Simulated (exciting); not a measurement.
# Core excitons at the Cl K edge of KCl (Sylvite)

How far do the exchange and direct terms reshape the Cl K edge of KCl (Sylvite)?

Calculated with exciting sodium; X-ray absorption, core-level Bethe-Salpeter equation, exchange and statically screened direct term, Tamm-Dancoff, all-electron LAPW+lo PBEsol.

## (1) Set-up

It takes space group Fm-3m (No. 225, cubic). Conventional cell: a = 6.293 Å, b = 6.293 Å, c = 6.293 Å, α = 90.00°, β = 90.00°, γ = 90.00°. Nearest to K lie 6 Cl at 3.15 Å. Cl has 6 K at 3.15 Å nearest. Farther neighbours and most contacts between anions are not listed.

Coordinates:

```cif
data_structure
_symmetry_space_group_name_H-M 'Fm-3m'
_symmetry_Int_Tables_number 225
_cell_length_a 6.2929
_cell_length_b 6.2929
_cell_length_c 6.2929
_cell_angle_alpha 90.000
_cell_angle_beta 90.000
_cell_angle_gamma 90.000
_cell_volume 249.21
loop_
_atom_site_label
_atom_site_type_symbol
_atom_site_symmetry_multiplicity
_atom_site_Wyckoff_symbol
_atom_site_fract_x
_atom_site_fract_y
_atom_site_fract_z
_atom_site_occupancy
K1 K 4 a 0.00000 0.00000 0.00000 1
Cl1 Cl 4 b 0.50000 0.00000 0.00000 1
```

Differences between curves are given as r.m.s. difference over r.m.s. height.

## (2) The self-consistent potential

The species files are the program's own, with muffin-tin radii set in the input.

input.xml reads:

```
<input>
  <title>KCl</title>
  <structure speciespath="." autormt="false" epslat="1.0e-5">
    <crystal>
      <basevect>0.0000000000 5.9459665583 5.9459665583</basevect>
      <basevect>5.9459665583 0.0000000000 5.9459665583</basevect>
      <basevect>5.9459665583 5.9459665583 0.0000000000</basevect>
    </crystal>
    <species speciesfile="K.xml" rmt="2.464">
      <atom coord="0.0000000000 0.0000000000 0.0000000000"/>
    </species>
    <species speciesfile="Cl.xml" rmt="2.300">
      <atom coord="0.5000000000 0.5000000000 0.5000000000"/>
    </species>
  </structure>
  <groundstate do="fromscratch" xctype="GGA_PBE_SOL" ngridk="4 4 4" rgkmax="7" gmaxvr="14" nempty="8" swidth="0.001" maxscl="100" epsengy="1e-5"/>
</input>
```

On the command line:

```sh
OMP_NUM_THREADS=1 mpirun -n 4 exciting
```

Numbers of over 12 decimals in the logs are rounded to 6 here.

The log of the run:

```text
EXCITING SODIUM started
********************************************************************************
* Ground-state run starting from atomic densities                              *
********************************************************************************
+ Starting initialization                                                      +
[... lattice and species ...]
 Spin treatment                             :    spin-unpolarised
 Number of Bravais lattice symmetries       :      48
[...]
+ Self-consistent loop stopped                                                 +
 STATE.OUT is written
********************************************************************************
* Groundstate module stopped                                                   *
********************************************************************************
 Total time spent (seconds)                 :         9.47
- CAUTION! Warnings have been written in file WARNING.OUT !                    -
| EXCITING SODIUM stopped                                                      =
[key lines of the parts left out:]
Total energy                               :     -1062.28454258
Fermi energy                               :         0.03968345
```

Wall time 10 s (4 MPI ranks of Arm Neoverse V2, shared host).

The warnings file holds hints only, no warning.

The mesh shows a gap of 5.07 eV. Core levels (Dirac, from the valence top):

| atom | level | energy (eV) |
| --- | --- | --- |
| K | 1s1/2 | -3508.5 |
| K | 2s1/2 | -344.5 |
| K | 2p1/2 | -273.5 |
| K | 2p3/2 | -270.6 |
| Cl | 1s1/2 | -2737.1 |
| Cl | 2s1/2 | -242.8 |
| Cl | 2p1/2 | -183.2 |
| Cl | 2p3/2 | -181.5 |

## (3) A richer basis for the empty states

Each species file gets more local orbitals, built from u and its energy derivative at 0.15 Ha and u at 0.9 Ha.

input.xml is that of step 2.

SPECIES.xml, added lines reads:

```
<lo l="L">  <!-- L = 0, 1, 2 -->
  <wf matchingOrder="0" trialEnergy="0.1500" searchE="false"/>
  <wf matchingOrder="1" trialEnergy="0.1500" searchE="false"/>
  <wf matchingOrder="0" trialEnergy="0.9000" searchE="false"/>
</lo>
```

On the command line:

```sh
OMP_NUM_THREADS=1 mpirun -n 4 exciting
```

The log of the run:

```text
EXCITING SODIUM started
********************************************************************************
* Ground-state run starting from atomic densities                              *
********************************************************************************
+ Starting initialization                                                      +
[... lattice and species ...]
 Spin treatment                             :    spin-unpolarised
 Number of Bravais lattice symmetries       :      48
[...]
+ Self-consistent loop stopped                                                 +
 STATE.OUT is written
********************************************************************************
* Groundstate module stopped                                                   *
********************************************************************************
 Total time spent (seconds)                 :         9.48
- CAUTION! Warnings have been written in file WARNING.OUT !                    -
| EXCITING SODIUM stopped                                                      =
[key lines of the parts left out:]
Total energy                               :     -1062.28498694
Fermi energy                               :         0.03978881
```

It took 10 s on 4 MPI ranks.

Against the first ground state the total energy moves by -6 meV an atom and the gap by -0.04 eV.

## (4) Screening, kernels and BSE for Cl atom 2

The absorber has 6 K at 3.15 Å (octahedral, site symmetry m-3m).

input.xml, as its differences from that of step 3:

```diff
@@ -15,3 +15,20 @@
   </structure>
-  <groundstate do="fromscratch" xctype="GGA_PBE_SOL" ngridk="4 4 4" rgkmax="7" gmaxvr="14" nempty="8" swidth="0.001" maxscl="100" epsengy="1e-5"/>
+  <groundstate do="skip" xctype="GGA_PBE_SOL" ngridk="4 4 4" rgkmax="7" gmaxvr="14" nempty="8" swidth="0.001" maxscl="100" epsengy="1e-5"/>
+  <xs xstype="BSE" ngridk="4 4 4" ngridq="4 4 4" vkloff="0.097 0.273 0.493" rgkmax="7" nempty="32" gqmax="3" lmaxapwwf="5" lmaxemat="2" broad="0.01654" tevout="true">
+    <energywindow intv="100.325 101.942" points="439"/>
+    <screening screentype="full" nempty="53"/>
+    <BSE xas="true" xasspecies="2" xasatom="1" xasedge="K" bsetype="singlet" nstlxas="1 28"/>
+    <qpointset>
+      <qpoint>0 0 0</qpoint>
+    </qpointset>
+    <plan>
+      <doonly task="xsgeneigvec"/>
+      <doonly task="writepmatxs"/>
+      <doonly task="scrgeneigvec"/>
+      <doonly task="scrwritepmat"/>
+      <doonly task="screen"/>
+      <doonly task="scrcoulint"/>
+      <doonly task="exccoulint"/>
+    </plan>
+  </xs>
 </input>
```

input.xml for the last start (plan only) reads:

```
  <plan>
    <doonly task="bse"/>
  </plan>
```

On the command line:

```sh
OMP_NUM_THREADS=1 mpirun -n 4 exciting
OMP_NUM_THREADS=4 exciting
```

The log of the run:

```text
| EXCITING SODIUM started for task xsgeneigvec ( 301)                          =
One-shot GS runs for BSE calculations
One-shot GS runs for k+qmt/2 grids
Info(xsgeneigvec): Generating eigenvectors for Q-point      1
Info(xsgeneigvec): Generation of eigenvectors finished
| EXCITING SODIUM started for task writepmatxs ( 320)                          =
Info(writepmatxs): Momentum matrix elements finished
| EXCITING SODIUM started for task scrgeneigvec ( 401)                         =
One-shot GS runs for BSE calculations
One-shot GS runs for k+qmt/2 grids
[...]
Info(setup_bse_block): Setting up RR part of hamiltonian
Info(setup_bse_block): Singlet spin state
Info(bse): Diagonalizing RR Hamiltonian (TDA)
Info(bse): Invoking Lapack routine ZHEEVR
      3584 eigen solutions found in the interval:
         i1=       1 i2=    3584
Info(bse): Writing excition energies and oscillator strengths to text file.
Info(makespectrum_dist): Making spectrum using formula for coupling with time reversed AR basis.
Info(makespectrum_dist): Using formalism for vanishing momentum transfer.
Info(writederived): Writing quantities derived from the macroscopic dielectric function.
Info(bselauncher): Spectrum finished for iqmt=  1
Info(bselauncher): All done for BSE type singlet
```

Wall time 8 min (4 MPI ranks).

Wall time by task: xsgeneigvec 2.5 s, writepmatxs 3.8 s, scrgeneigvec 1.8 s, scrwritepmat 1.4 s, screen 23 s, scrcoulint 1.9 min, exccoulint 5.2 min, bse 18 s.

The Cl K spectrum of Cl atom 2 (energy from the Kohn–Sham onset, core level to the lowest empty state found on the meshes used, 2742.00 eV; the ground-state mesh sets it, and the shifted mesh has its lowest transition 0.28 eV above it; Im ε scaled to the maximum of the singlet run; cut below the end of the band set):

| E (eV) | Im ε |
| --- | --- |
| -4.0 | 0.02 |
| -3.5 | 0.03 |
| -3.0 | 0.04 |
| -2.5 | 0.05 |
| -2.0 | 0.08 |
| -1.5 | 0.14 |
| -1.0 | 0.30 |
| -0.5 | 0.76 |
| 0.0 | 0.99 |
| 0.5 | 0.72 |
| 1.0 | 0.44 |
| 1.5 | 0.33 |
| 2.0 | 0.28 |
| 2.5 | 0.30 |
| 3.0 | 0.45 |
| 3.5 | 0.44 |
| 4.0 | 0.31 |
| 4.5 | 0.27 |
| 5.0 | 0.25 |
| 5.5 | 0.22 |
| 6.0 | 0.17 |
| 6.5 | 0.15 |
| 7.0 | 0.13 |
| 7.5 | 0.10 |
| 8.0 | 0.09 |
| 8.5 | 0.14 |
| 9.0 | 0.25 |
| 9.5 | 0.25 |
| 10.0 | 0.22 |
| 10.5 | 0.20 |
| 11.0 | 0.19 |
| 11.5 | 0.23 |
| 12.0 | 0.28 |
| 12.5 | 0.23 |
| 13.0 | 0.18 |
| 13.5 | 0.16 |
| 14.0 | 0.16 |
| 14.5 | 0.16 |
| 15.0 | 0.18 |
| 15.5 | 0.17 |
| 16.0 | 0.15 |
| 16.5 | 0.16 |
| 17.0 | 0.18 |
| 17.5 | 0.19 |
| 18.0 | 0.21 |
| 18.5 | 0.25 |
| 19.0 | 0.29 |
| 19.5 | 0.22 |
| 20.0 | 0.16 |
| 20.5 | 0.13 |
| 21.0 | 0.11 |
| 21.5 | 0.10 |

Maxima (height): -0.1 eV (1.00), 3.2 eV (0.50), 9.2 eV (0.26), 12.0 eV (0.28), 15.0 eV (0.18) and 18.9 eV (0.30).

The Hamiltonian has 3584 rows. The lowest groups of eigenvalues and the brightest ones, on the scale above (the program counts from the shifted mesh's onset, 0.28 eV higher). Core spinors bring spin-forbidden partners, so dark means forbidden by spin or by symmetry, and the shifted mesh splits states that symmetry would keep together:

| energy (eV) | states within 10 meV | relative strength |
| --- | --- | --- |
| -1.607 | 2 | 1.1e-4 |
| -0.570 | 2 | 0.35 |
| -0.362 | 2 | 0.72 |
| -0.289 | 2 | 1.00 |
| -0.226 | 2 | 0.049 |
| -0.212 | 4 | 0.12 |
| -0.134 | 2 | 0.65 |
| 0.056 | 2 | 0.57 |
| 0.126 | 2 | 0.58 |
| 0.248 | 2 | 0.65 |
| 0.560 | 2 | 0.39 |

## (5) Independent particles

input.xml, as its differences from that of step 4:

```diff
@@ -19,3 +19,3 @@
     <screening screentype="full" nempty="53"/>
-    <BSE xas="true" xasspecies="2" xasatom="1" xasedge="K" bsetype="singlet" nstlxas="1 28"/>
+    <BSE xas="true" xasspecies="2" xasatom="1" xasedge="K" bsetype="IP" nstlxas="1 28"/>
     <qpointset>
@@ -24,9 +24,3 @@
     <plan>
-      <doonly task="xsgeneigvec"/>
-      <doonly task="writepmatxs"/>
-      <doonly task="scrgeneigvec"/>
-      <doonly task="scrwritepmat"/>
-      <doonly task="screen"/>
-      <doonly task="scrcoulint"/>
-      <doonly task="exccoulint"/>
+      <doonly task="bse"/>
     </plan>
```

On the command line:

```sh
OMP_NUM_THREADS=4 exciting
```

The log of the run:

```text
| EXCITING SODIUM started for task bse ( 445)                                  =
Info(bselauncher): Init time:    0.381200
Info(bselauncher): Setting up and diagonalizing BSE Hamiltonian.
Info(bselauncher): Using momentum transfer vectors from list :   1 to  1
Info(bselauncher): Distributing qmt-points over   1 processes.
Info(bselauncher): BSE type: IP
Info(bselauncher): Momentum transfer list index: iqmt=  1
Info(bselauncher): Momentum transfer: vqmtl=   0.000   0.000   0.000
Info(bse): Inspecting occupations...
Info(setranges_modxs): Number of non-reduced k-points:       64
[...]
highest unoccupied state:  36
  Opening gap with a scissor of:      0.000/H      0.000/eV
Info(select_transitions): Number of participating transitions:    3584
Info(bse): Selecting transitions...
Info(bse):bsegap (eV):  2742.281380
Info(bse): IP requested, nothing much to do
Info(bse): Writing excition energies and oscillator strengths to text file.
Info(makespectrum_dist): Making spectrum using formula for coupling with time reversed AR basis.
Info(makespectrum_dist): Using formalism for vanishing momentum transfer.
Info(writederived): Writing quantities derived from the macroscopic dielectric function.
Info(bselauncher): Spectrum finished for iqmt=  1
Info(bselauncher): All done for BSE type IP
```

Wall time 1.5 s (4 threads).

Maxima (height): 3.1 eV (0.38), 5.3 eV (0.37), 6.8 eV (0.35), 7.9 eV (0.32) and 21.0 eV (0.45); 3 lower ones aren't listed. The spectrum differs from the singlet run by 80 % r.m.s. The highest maximum lies at 21.0 eV (0.45), against -0.1 eV (1.00).

## (6) Exchange alone

input.xml, as its differences from that of step 5:

```diff
@@ -19,3 +19,3 @@
     <screening screentype="full" nempty="53"/>
-    <BSE xas="true" xasspecies="2" xasatom="1" xasedge="K" bsetype="IP" nstlxas="1 28"/>
+    <BSE xas="true" xasspecies="2" xasatom="1" xasedge="K" bsetype="RPA" nstlxas="1 28"/>
     <qpointset>
```

On the command line:

```sh
OMP_NUM_THREADS=4 exciting
```

The log of the run:

```text
| EXCITING SODIUM started for task bse ( 445)                                  =
Info(bselauncher): Init time:    0.382438
Info(bselauncher): Setting up and diagonalizing BSE Hamiltonian.
Info(bselauncher): Using momentum transfer vectors from list :   1 to  1
Info(bselauncher): Distributing qmt-points over   1 processes.
Info(bselauncher): BSE type: RPA
Info(bselauncher): Momentum transfer list index: iqmt=  1
Info(bselauncher): Momentum transfer: vqmtl=   0.000   0.000   0.000
Info(bse): Inspecting occupations...
Info(setranges_modxs): Number of non-reduced k-points:       64
[...]
Info(setup_bse_block): Setting up RR part of hamiltonian
Info(setup_bse_block): Using RPA approximation
Info(bse): Diagonalizing RR Hamiltonian (TDA)
Info(bse): Invoking Lapack routine ZHEEVR
      3584 eigen solutions found in the interval:
         i1=       1 i2=    3584
Info(bse): Writing excition energies and oscillator strengths to text file.
Info(makespectrum_dist): Making spectrum using formula for coupling with time reversed AR basis.
Info(makespectrum_dist): Using formalism for vanishing momentum transfer.
Info(writederived): Writing quantities derived from the macroscopic dielectric function.
Info(bselauncher): Spectrum finished for iqmt=  1
Info(bselauncher): All done for BSE type RPA
```

Elapsed: 18 s, on 4 threads.

Maxima (height): 3.1 eV (0.38), 5.3 eV (0.37), 6.8 eV (0.35), 7.9 eV (0.32) and 21.0 eV (0.45); 3 lower ones aren't listed. The spectrum is that of the independent-particle run within 1 %.

## (7) Direct term alone

input.xml, as its differences from that of step 6:

```diff
@@ -19,3 +19,3 @@
     <screening screentype="full" nempty="53"/>
-    <BSE xas="true" xasspecies="2" xasatom="1" xasedge="K" bsetype="RPA" nstlxas="1 28"/>
+    <BSE xas="true" xasspecies="2" xasatom="1" xasedge="K" bsetype="triplet" nstlxas="1 28"/>
     <qpointset>
```

On the command line:

```sh
OMP_NUM_THREADS=4 exciting
```

The log of the run:

```text
| EXCITING SODIUM started for task bse ( 445)                                  =
Info(bselauncher): Init time:    0.380901
Info(bselauncher): Setting up and diagonalizing BSE Hamiltonian.
Info(bselauncher): Using momentum transfer vectors from list :   1 to  1
Info(bselauncher): Distributing qmt-points over   1 processes.
Info(bselauncher): BSE type: triplet
Info(bselauncher): Momentum transfer list index: iqmt=  1
Info(bselauncher): Momentum transfer: vqmtl=   0.000   0.000   0.000
Info(bse): Inspecting occupations...
[...]
Info(setup_bse_block): Setting up RR part of hamiltonian
Info(setup_bse_block): Triplet spin state
Info(bse): Diagonalizing RR Hamiltonian (TDA)
Info(bse): Invoking Lapack routine ZHEEVR
      3584 eigen solutions found in the interval:
         i1=       1 i2=    3584
Info(bse): Writing excition energies and oscillator strengths to text file.
Info(makespectrum_dist): Making spectrum using formula for coupling with time reversed AR basis.
Info(makespectrum_dist): Using formalism for vanishing momentum transfer.
Info(writederived): Writing quantities derived from the macroscopic dielectric function.
Info(bselauncher): Spectrum finished for iqmt=  1
Info(bselauncher): All done for BSE type triplet
```

Run time: 18 s. Hardware: 4 threads.

Maxima (height): -0.1 eV (1.00), 3.2 eV (0.50), 9.2 eV (0.26), 12.0 eV (0.28) and 18.9 eV (0.30); 1 lower ones aren't listed. The spectrum is that of the singlet run within 1 %.

## (8) Broadening

Changed against the first singlet run: half width (eV) from 0.45 to 0.11.

input.xml, as its differences from that of step 7:

```diff
@@ -16,6 +16,6 @@
   <groundstate do="skip" xctype="GGA_PBE_SOL" ngridk="4 4 4" rgkmax="7" gmaxvr="14" nempty="8" swidth="0.001" maxscl="100" epsengy="1e-5"/>
-  <xs xstype="BSE" ngridk="4 4 4" ngridq="4 4 4" vkloff="0.097 0.273 0.493" rgkmax="7" nempty="32" gqmax="3" lmaxapwwf="5" lmaxemat="2" broad="0.01654" tevout="true">
-    <energywindow intv="100.325 101.942" points="439"/>
+  <xs xstype="BSE" ngridk="4 4 4" ngridq="4 4 4" vkloff="0.097 0.273 0.493" rgkmax="7" nempty="32" gqmax="3" lmaxapwwf="5" lmaxemat="2" broad="0.00404" tevout="true">
+    <energywindow intv="100.325 101.942" points="1199"/>
     <screening screentype="full" nempty="53"/>
-    <BSE xas="true" xasspecies="2" xasatom="1" xasedge="K" bsetype="triplet" nstlxas="1 28"/>
+    <BSE xas="true" xasspecies="2" xasatom="1" xasedge="K" bsetype="singlet" nstlxas="1 28"/>
     <qpointset>
```

On the command line:

```sh
OMP_NUM_THREADS=4 exciting
```

The log of the run:

```text
| EXCITING SODIUM started for task bse ( 445)                                  =
Info(bselauncher): Init time:    0.382305
Info(bselauncher): Setting up and diagonalizing BSE Hamiltonian.
Info(bselauncher): Using momentum transfer vectors from list :   1 to  1
Info(bselauncher): Distributing qmt-points over   1 processes.
Info(bselauncher): BSE type: singlet
Info(bselauncher): Momentum transfer list index: iqmt=  1
Info(bselauncher): Momentum transfer: vqmtl=   0.000   0.000   0.000
Info(bse): Inspecting occupations...
[...]
Info(setup_bse_block): Setting up RR part of hamiltonian
Info(setup_bse_block): Singlet spin state
Info(bse): Diagonalizing RR Hamiltonian (TDA)
Info(bse): Invoking Lapack routine ZHEEVR
      3584 eigen solutions found in the interval:
         i1=       1 i2=    3584
Info(bse): Writing excition energies and oscillator strengths to text file.
Info(makespectrum_dist): Making spectrum using formula for coupling with time reversed AR basis.
Info(makespectrum_dist): Using formalism for vanishing momentum transfer.
Info(writederived): Writing quantities derived from the macroscopic dielectric function.
Info(bselauncher): Spectrum finished for iqmt=  1
Info(bselauncher): All done for BSE type singlet
```

Elapsed: 20 s, on 4 threads.

Against the singlet run the r.m.s. difference is 44 %. The highest maximum lies at -0.3 eV (1.96), against -0.1 eV (1.00). Only the width of each line changes; the area stays. A table step wider than the lines misses their tops.

| E (eV) | first run | this run |
| --- | --- | --- |
| -4.0 | 0.02 | 0.01 |
| -3.0 | 0.04 | 0.01 |
| -2.0 | 0.08 | 0.02 |
| -1.0 | 0.30 | 0.10 |
| 0.0 | 0.99 | 1.33 |
| 1.0 | 0.44 | 0.31 |
| 2.0 | 0.28 | 0.22 |
| 3.0 | 0.45 | 0.54 |
| 4.0 | 0.31 | 0.28 |
| 5.0 | 0.25 | 0.28 |
| 6.0 | 0.17 | 0.14 |
| 7.0 | 0.13 | 0.11 |
| 8.0 | 0.09 | 0.03 |
| 9.0 | 0.25 | 0.42 |
| 10.0 | 0.22 | 0.24 |
| 11.0 | 0.19 | 0.14 |
| 12.0 | 0.28 | 0.46 |
| 13.0 | 0.18 | 0.18 |
| 14.0 | 0.16 | 0.16 |
| 15.0 | 0.18 | 0.23 |
| 16.0 | 0.15 | 0.12 |
| 17.0 | 0.18 | 0.19 |
| 18.0 | 0.21 | 0.18 |
| 19.0 | 0.29 | 0.43 |
| 20.0 | 0.16 | 0.14 |
| 21.0 | 0.11 | 0.12 |

[end of part 1 of 2]

[Banner, clock and machine lines of the logs are left out without a mark of their own.]

[Logs are printed without paths, hosts, clocks, repeated set-up lines and the standing remarks that a program may print on its own settings, such as how far it seeks lower states.]

[Hosts, paths, dates, database ids (printed as entryN), source tags and the programs' standing remarks are cut or masked in the printed files.]
